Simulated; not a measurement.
# Structure search for GeSb3O2

The calculation used an electronic-structure code, DFT PBE, scalar-relativistic, plane waves, PAW. All cells share a 420 eV cutoff and Γ-centred k meshes spaced at most about 0.3 Å⁻¹ (about 0.25 or finer for metals, 2π included). No spin polarisation.

Energies over the elements count from the elements' standard structures at the same level (O₂ as a molecule), with no fitted energy shifts.

These are static total energies at zero pressure. The comparison covers the computed candidates alone. For metals, differences of a few meV/atom aren't resolved. No dispersion correction is applied, so the spacing and binding between layers, chains or molecules are poorly described (P4mm, P4/mmm, P6/mmm at 38.9 Å³/atom), and this can change margins and order among such cells. Spin–orbit coupling, which can matter for Sb, is left out. In P4mm, P4/mmm, P-4m2, P-3m1, P6/mmm at 20.4 Å³/atom and others an odd number of electrons in the primitive cell allows no gap without spin; a larger cell or a magnetic state could open one.

Invented guesses were relaxed alike, and ends that match in structure were merged. ΔE counts from the first row. Coordination counts O atoms around Ge and Sb (those within 1.25 times the shortest such distance or 1.15 times the sum of covalent radii; a plus sign parts nearer from farther groups; the shortest distance is added where it is long for a bond; a slash parts the counts of unlike sites). The ends were matched against large subsets of the Crystallography Open Database and the Materials Project, so a missing match doesn't prove that a structure is unreported.

```tsv
#	reached from	type and space group	atoms	Å³/atom	coordination	ΔE (meV/atom)	gap on mesh (eV)	in databases
1	Zr3TiCu2 type (P4mm)	P4mm (No. 99)	6	20.5	Ge 4 from 2.3 Å, Sb 1/4/5 from 3.6 Å	0	0.00	no match
2	random cell	P4/mmm (No. 123)	6	22.9	Ge 4 from 2.3 Å, Sb 4/5 from 3.7 Å	20	0.00	no match
3	Zr2CuSb3 type (P-4m2)	P-4m2 (No. 115)	6	23.1	Ge 4 from 2.8 Å, Sb 1/4 from 2.8 Å	134	0.00	no match
4	RbAu3Se2 type (P-3m1)	P-3m1 (No. 164)	6	20.6	Ge 6 from 3.8 Å, Sb 2+2	324	0.00	no match
5	SmB2Rh3 type (P6/mmm)	P6/mmm (No. 191)	6	20.4	Ge 6 from 3.8 Å, Sb 4 from 2.5 Å	329	0.00	no match
6	random cell	P6/mmm (No. 191)	6	38.9	Ge 2, Sb 4 from 3.7 Å	436	0.00	no match
7	La2CuSi3 type (P-6m2)	P-6m2 (No. 187)	6	19.3	Ge 6 from 3.1 Å, Sb 6 from 3.1 Å	753	0.00	no match
```

The lowest: Space group P4mm (No. 99), tetragonal, a = 3.235 Å, c = 11.743 Å. Ge is surrounded by 4 O at 2.31 Å and 1 Sb at 2.83 Å; around Sb on its first site lie 4 O at 2.31 Å; Sb on its second site is surrounded by 1 O at 2.25 Å; Sb on its third site has 1 Ge at 2.83 Å and 4 Sb at 3.24 Å; O on its first site is surrounded by 1 Sb at 2.25 Å and 4 Ge at 2.31 Å; 1 more site not described. Its energy over the elements is −0.27 eV/atom. A negative formation energy is needed for stability but isn't enough: competing phases decide. An observed structure of this formula, if there is one, may be missing.

```yaml
crystal:
  lattice:
    - [3.23537, 0.00000, 0.00000]
    - [0.00000, 3.23537, 0.00000]
    - [0.00000, 0.00000, 11.74282]
  atoms:
    - { symbol: Ge, position: [0.50000, 0.50000, 0.09236] }
    - { symbol: Sb, position: [0.00000, 0.00000, 0.57564] }
    - { symbol: Sb, position: [0.00000, 0.00000, 0.31318] }
    - { symbol: Sb, position: [0.50000, 0.50000, 0.85177] }
    - { symbol: O, position: [0.00000, 0.00000, 0.12134] }
    - { symbol: O, position: [0.50000, 0.50000, 0.54570] }
```

The second: Space group P4/mmm (No. 123), tetragonal, a = 3.195 Å, c = 13.458 Å. Ge is surrounded by 4 O at 2.26 Å; Sb on a site of symmetry 4mm has 5 Sb at 3.06–3.20 Å; Sb on a site of symmetry 4/mmm is surrounded by 4 O at 2.26 Å and 6 Sb at 3.06–3.20 Å; around O on its first site lie 4 Ge at 2.26 Å; 1 more site not described. The shortest distance is 2.25 Å (Sb–O) in the first and 2.26 Å (Ge–O and Sb–O) in the second. Cells relaxed within their symmetry can be saddle points. Some candidate types were left out of the draw beforehand, so a known form may be missing.
